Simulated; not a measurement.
## What a trial cell of Al3O2 relaxes into

The calculation used an electronic-structure code, DFT PBE, scalar-relativistic, plane waves, PAW. Cutoff 420 eV, Gaussian smearing, Γ-centred meshes. Cell and atoms relax first on a coarse mesh and then on a finer one. In between, the cell is made exact in the group found at 0.06 Å. In metals the finer mesh still leaves noise of several meV/atom or more. The steps can't lower the symmetry of their start. No spin polarisation in the relaxation; trial moments died out in a coarse test.

The guess for Al3O2 was made by a generator: random cell by space group and Wyckoff sites (P4/mmm, No. 123). Its size is a rough estimate.

```cif
data_structure
_symmetry_space_group_name_H-M 'P4/mmm'
_symmetry_Int_Tables_number 123
_cell_length_a 3.4198
_cell_length_b 3.4198
_cell_length_c 6.3115
_cell_angle_alpha 90.000
_cell_angle_beta 90.000
_cell_angle_gamma 90.000
_cell_volume 73.81
loop_
_atom_site_label
_atom_site_type_symbol
_atom_site_symmetry_multiplicity
_atom_site_Wyckoff_symbol
_atom_site_fract_x
_atom_site_fract_y
_atom_site_fract_z
_atom_site_occupancy
Al1 Al 2 f 0.50000 0.00000 0.00000 1
Al2 Al 1 d 0.50000 0.50000 0.50000 1
O1 O 1 b 0.00000 0.00000 0.50000 1
O2 O 1 a 0.00000 0.00000 0.00000 1
```

The zero of energy is the elements' standard structures at the same level (O₂ as a molecule); no fitted shifts are applied.

Question: Describe the relaxed structure.

Answer: The symmetry stays P4/mmm (No. 123). The volume per atom shrinks by 7.4 %, from 14.8 to 13.7 Å³. The shortest distance goes from 1.71 Å (Al–O) to 1.82 Å (Al–O). The ratio c/a of the conventional cell changes by a factor of 0.76. The energy falls by about 0.23 eV/atom (the start's value is from the coarse mesh). Conventional cell: a = 3.646 Å, c = 5.144 Å. Around Al on a site of symmetry mmm lie 2 O at 1.82 Å; Al on a site of symmetry 4/mmm has 4 O at 2.58 Å; O on its first site has 2 O at 2.57 Å and 4 Al at 2.58 Å; O on its second site is surrounded by 4 Al at 1.82 Å and 2 O at 2.57 Å.

```yaml
crystal:
  lattice:
    - [3.64551, 0.00000, 0.00000]
    - [0.00000, 3.64551, 0.00000]
    - [0.00000, 0.00000, 5.14364]
  atoms:
    - { symbol: Al, position: [0.50000, 0.00000, 0.00000] }
    - { symbol: Al, position: [0.00000, 0.50000, 0.00000] }
    - { symbol: Al, position: [0.50000, 0.50000, 0.50000] }
    - { symbol: O, position: [0.00000, 0.00000, 0.50000] }
    - { symbol: O, position: [0.00000, 0.00000, 0.00000] }
```

Question: Give its energy and gap.

Answer:

* Formation energy: −0.40 eV/atom
* Gap on the 10×10×8 mesh of the 5-atom cell: 0 eV (a metal)

The last run used Gaussian smearing of 0.10 eV. Weakly bound directions are ill-defined at this level, which has no dispersion term. An odd number of electrons in the primitive cell allows no gap without spin; a larger cell or a magnetic state could open one. A structure relaxed within its symmetry needn't be a true minimum. In all, the 3 runs took 33 s on 1 thread of Intel(R) Xeon(R) 6975P-C (Granite Rapids) (shared host). Another cell of Al3O2 relaxed alike, in P-3m1, lies 1.36 eV/atom lower, so this cell isn't the stable form at this level.
